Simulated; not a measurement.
Elements on the sites of an ideal zinc blende lattice, at a guessed lattice constant:

```
CELL_PARAMETERS angstrom
-6.29312 -6.29312 0.00000
0.00000 6.29312 6.29312
-6.29312 6.29312 -6.29312
ATOMIC_POSITIONS crystal
Ga 0.50000 0.00000 0.00000
Ga 0.33333 0.16667 0.66667
Ga 0.16667 0.33333 0.33333
Ga 0.50000 0.50000 0.00000
Ga 0.83333 0.66667 0.66667
Ga 0.66667 0.83333 0.33333
Sb 0.33333 0.16667 0.91667
Sb 0.83333 0.16667 0.91667
Sb 0.66667 0.33333 0.58333
Sb 0.16667 0.33333 0.58333
Sb 0.50000 0.50000 0.25000
Sb 0.00000 0.50000 0.25000
Sb 0.33333 0.66667 0.91667
Sb 0.83333 0.66667 0.91667
Sb 0.66667 0.83333 0.58333
Sb 0.16667 0.83333 0.58333
Sb 0.50000 0.00000 0.25000
Sb 0.00000 0.00000 0.25000
Tl 0.00000 0.00000 0.00000
Tl 0.83333 0.16667 0.66667
Tl 0.66667 0.33333 0.33333
Tl 0.00000 0.50000 0.00000
Tl 0.33333 0.66667 0.66667
Tl 0.16667 0.83333 0.33333
```

Cell and atoms were relaxed without symmetry on coarser meshes and computed once more. Theory: DFT PBE, scalar-relativistic, plane waves, PAW.

Plane waves to 420 eV, a k mesh through Γ of 4×4×3 on the computed 24-atom cell and Gaussian smearing (0.10 eV); no spin polarisation.

The relaxation ran on 2×2×2 (shifted) k points with a smearing of 0.1 eV, from sites shaken by 0.02 Å.

Question: What does the relaxation give?

Answer: A volume of 34.22 Å³/atom and no gap on the mesh. It lies 0.01 eV/atom above the elements' standard states (static lattices, no corrections for gases). The atoms leave their sites by 0.13 Å (root mean square) and 0.24 Å at most, and the cell stretches by up to 1.6 % at fixed volume.

```yaml
crystal:
  lattice:
    - [-6.52245, -6.37021, 0.05746]
    - [-0.05828, 6.37103, 6.50417]
    - [-6.54839, 6.45361, -6.52847]
  atoms:
    - { symbol: Ga, position: [0.50223, 0.99734, 0.00077] }
    - { symbol: Ga, position: [0.33585, 0.16737, 0.67603] }
    - { symbol: Ga, position: [0.17444, 0.32971, 0.33553] }
    - { symbol: Ga, position: [0.49873, 0.49669, 0.00003] }
    - { symbol: Ga, position: [0.82626, 0.66758, 0.66823] }
    - { symbol: Ga, position: [0.66657, 0.82795, 0.32647] }
    - { symbol: Sb, position: [0.34811, 0.17313, 0.91816] }
    - { symbol: Sb, position: [0.81649, 0.16297, 0.91487] }
    - { symbol: Sb, position: [0.65355, 0.34378, 0.58935] }
    - { symbol: Sb, position: [0.17715, 0.32301, 0.57743] }
    - { symbol: Sb, position: [0.49253, 0.50626, 0.24125] }
    - { symbol: Sb, position: [0.00967, 0.49089, 0.26076] }
    - { symbol: Sb, position: [0.35042, 0.67369, 0.92236] }
    - { symbol: Sb, position: [0.81352, 0.66218, 0.91023] }
    - { symbol: Sb, position: [0.67037, 0.82372, 0.56723] }
    - { symbol: Sb, position: [0.15651, 0.84320, 0.59977] }
    - { symbol: Sb, position: [0.50592, 0.99025, 0.24273] }
    - { symbol: Sb, position: [0.99243, 0.00786, 0.25587] }
    - { symbol: Tl, position: [0.00050, 0.00314, 0.99827] }
    - { symbol: Tl, position: [0.83028, 0.16504, 0.65693] }
    - { symbol: Tl, position: [0.66227, 0.33130, 0.33142] }
    - { symbol: Tl, position: [0.00240, 0.50492, 0.00174] }
    - { symbol: Tl, position: [0.33461, 0.66445, 0.66495] }
    - { symbol: Tl, position: [0.16732, 0.83572, 0.34044] }
```

The final mesh leaves forces up to 0.05 eV/Å and stresses up to 0.6 GPa: the relaxation ran on a coarser mesh, so the cell's shape, its bonds and its energy belong partly to that mesh.

Spin-orbit coupling is left out, which matters for the bands of heavy elements.

Cost: 2 runs of about 33 core-minutes in all (earlier runs that led there not counted), on Arm Neoverse V1 (shared hosts).